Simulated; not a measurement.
Computed with DFT PBE, scalar-relativistic, plane waves, PAW. Settings: cutoff 420 eV, Γ-centred meshes spaced at most about 0.3 Å⁻¹, and about 0.25 Å⁻¹ or finer for metals (2π included), Gaussian smearing. No spin polarisation.

All energies are static (0 K, no zero-point motion).

Two forms of LaAl4Cl3 were relaxed alike.

A.

```
La Al Cl
1.0
    -3.65173    3.65173    3.65173
     3.65173   -3.65173    3.65173
     3.65173    3.65173   -3.65173
La Al Cl
1 4 3
Direct
  0.00000 0.00000 0.00000
  0.50000 0.50000 0.50000
  0.50000 0.00000 0.00000
  0.00000 0.00000 0.50000
  0.00000 0.50000 0.00000
  0.00000 0.50000 0.50000
  0.50000 0.00000 0.50000
  0.50000 0.50000 0.00000
```

B.

```
La Al Cl
1.0
     5.33252    0.00000    0.00000
    -2.66626    4.61810    0.00000
     0.00000    0.00000   12.82596
La Al Cl
1 4 3
Direct
  0.00000 0.00000 0.50000
  0.33333 0.66667 0.00000
  0.66667 0.33333 0.00000
  0.33333 0.66667 0.50000
  0.66667 0.33333 0.50000
  0.00000 0.00000 0.00000
  0.00000 0.00000 0.29274
  0.00000 0.00000 0.70726
```

Question: Which form is favoured at zero pressure, and by what margin per atom?

Answer: A is lower, by 40 meV/atom. A has space group Im-3m (No. 229), 24.3 Å³/atom and no gap on its mesh; B has space group P6/mmm (No. 191), 39.5 Å³/atom and no gap. Counting Cl atoms around Al and La (those within 1.25 times the shortest such distance or 1.15 times the sum of covalent radii; the shortest distance is added where it is long for a bond; a slash parts the counts of unlike sites), A has La 6 from 3.7 Å, Al 6 from 3.2 Å and B has La 2, Al 3 from 3.1 Å/6 from 4.1 Å. In A, La has 8 Al at 3.16 Å and 6 Cl at 3.65 Å; Al is surrounded by 2 La at 3.16 Å, 6 Cl at 3.16 Å and 6 Al at 3.65 Å; Cl is surrounded by 8 Al at 3.16 Å, 2 La at 3.65 Å and 4 Cl at 3.65 Å. In B, La is surrounded by 2 Cl at 2.66 Å and 6 Al at 3.08 Å; Al on its first site is surrounded by 3 Al at 3.08 Å and 3 Cl at 3.08 Å; Cl on a site of symmetry 6/mmm is surrounded by 6 Al at 3.08 Å and 2 Cl at 3.75 Å; 2 more sites not described. Both come from invented guesses.

Weakly bound directions are ill-defined at this level, which has no dispersion term (P6/mmm), and this can change margins and order among such cells. Cells relaxed within their symmetry can be saddle points.

Form A is both lower in energy and denser, so moderate compression should widen its lead rather than reverse the order. Local bonding alone would not predict this. B has La–Cl contacts of 2.66 Å, a normal ionic bond length, whereas the shortest La–Cl and Al–Cl distances in A are far too long for ordinary bonds. A's advantage therefore probably comes from its compact packing, with many La–Al contacts and long-range attraction between chloride and the metal framework, which outweighs the few strong La–Cl bonds in the open B cell.

The missing gap fits the electron count: three chlorides can take up only the charge of one La³⁺, leaving the aluminium valence electrons in metallic states. The composition thus formally equals LaCl₃ plus elemental aluminium, a pairing that would satisfy both the ionic and the metallic bonding better than either cell. The margin ranks two trial structures and says nothing about stability against that separation.
